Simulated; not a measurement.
Theory: DFT PBE, scalar-relativistic, plane waves, PAW. All cells share a 420 eV cutoff and Γ-centred k meshes spaced about 0.3 Å⁻¹ or finer (0.25 for metals, 2π included). No spin polarisation in the final relaxations.

All energies are static (0 K, no zero-point motion). All come from trial cells, and lower structures may exist.

Question: Which of these relaxed structures of TaMo₂C₃ is the lowest in energy?
1. Space group P-6m2 (No. 187), hexagonal, a = 2.956 Å, c = 8.547 Å. Ta is surrounded by 6 C at 2.27 Å, 2 Mo at 2.87 Å and 6 Ta at 2.96 Å; around Mo lie 6 C at 2.19–2.21 Å, 7 Mo at 2.82–2.96 Å and 1 Ta at 2.87 Å; around C on a site of symmetry 3m lie 3 Mo at 2.19 Å and 3 Ta at 2.27 Å; C on a site of symmetry -6m2 has 6 Mo at 2.21 Å.
2. Space group P6_3/mmc (No. 194), hexagonal, a = 3.040 Å, c = 15.971 Å. Ta has 6 C at 2.20 Å, 6 Ta at 3.04 Å and 6 Mo at 3.14 Å; Mo is surrounded by 6 C at 2.17–2.24 Å, 1 Mo at 2.79 Å, 6 Mo at 3.04 Å and 3 Ta at 3.14 Å; C on a site of symmetry 3m is surrounded by 3 Mo at 2.17 Å and 3 Ta at 2.20 Å; C on a site of symmetry -6m2 has 6 Mo at 2.24 Å.

Answer: 2. It has space group P6_3/mmc (No. 194); the next, 1, with Ta and Mo ordered on tungsten carbide sites, space group P-6m2 (No. 187), lies 94 meV/atom higher. Counting C atoms around Mo and Ta (those within 1.25 times the shortest such distance or 1.15 times the sum of covalent radii), the lowest and the next both have Ta 6, Mo 6.

Spin–orbit coupling, which can matter for Ta, is left out. With atoms moved at random, P6_3/mmc came back. Without a clear test, and held by symmetry: P-6m2.

Some types were kept out of the candidates beforehand, so the set may lack a known form.

Timing: 4 of the runs behind this (PBE cell relaxation; inputs of 6 to 12 atoms) needed 26 s to 2.3 min of wall time each, on one thread of Intel Xeon Platinum 8259CL (Skylake/Cascade Lake). Launch command: `dft run input.yaml --threads 1 --pin off --max-ram 2560MiB --backend cpu --events-out ev --progress --plain --runs-dir out`. The hosts were shared, so the times are rough. The program was a development build.
